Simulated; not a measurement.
# Calculated coordination and 17O quadrupole coupling for V2O3 at a changed volume

Cell: an entry of the Crystallography Open Database (COD), relaxed with PBE at fixed cell and then changed (volume scaled by 0.96, ions relaxed).

Space group C2/c (No. 15); a = 8.4933, b = 4.9351, c = 5.4683 Å, β = 122.98°.

```csv
site,Wyckoff,site symmetry,x,y,z
V,8f,1,0.4099,0.2486,0.9752
O5,8f,1,0.8375,0.9151,0.2465
O9,4e,2,0.5000,0.0747,0.7500
```

One atom of each set is listed; the run and its k-mesh use a cell of 10 atoms with edges of 4.91, 4.91, 5.47 Å.

All values are calculated (DFT, PBE, plane waves and PAW, scalar-relativistic, collinear spin, 420 eV cutoff, Γ-centred 9×9×8 k-points, Fermi–Dirac smearing 0.05 eV), not measured. Start moments as typed (μB): 2 on each V, none on the rest.

Q(17O) = -25.58 mb.

**Question.** Rank these O sites by |C_Q|, smallest first.
A. O5: 4 V at 1.94–2.06 Å
B. O9: 4 V at 1.97–2.03 Å

**Answer.** A (2.25 MHz, η = 0.25), B (2.55 MHz, η = 0.04).

The run finds no gap above 0.1 eV (a metal, or nearly one), so the gradients can move by 10 % or more with the k-mesh. Semilocal functionals can leave a metal where correlation in the d or f shell opens a gap in the real compound, and that would change the values at and beside V. Measured V2O3 orders antiferromagnetically, but in this run all moments are parallel, as the start or the cell imposes: fields and spin densities carried over to other atoms belong to this order alone, and gaps, moments and gradients can differ too.

The run behind this (10 atoms in its input) needed 79 s of wall time on 4 threads of Intel Xeon Platinum 8488C (Sapphire Rapids), with a peak memory of 1.9 GiB. Launch command: `dft run input.yaml --threads 4 --pin off --max-ram 8192MiB --backend cpu --events-out ev --progress --plain --runs-dir out`. The host was shared, and the program was a development build.
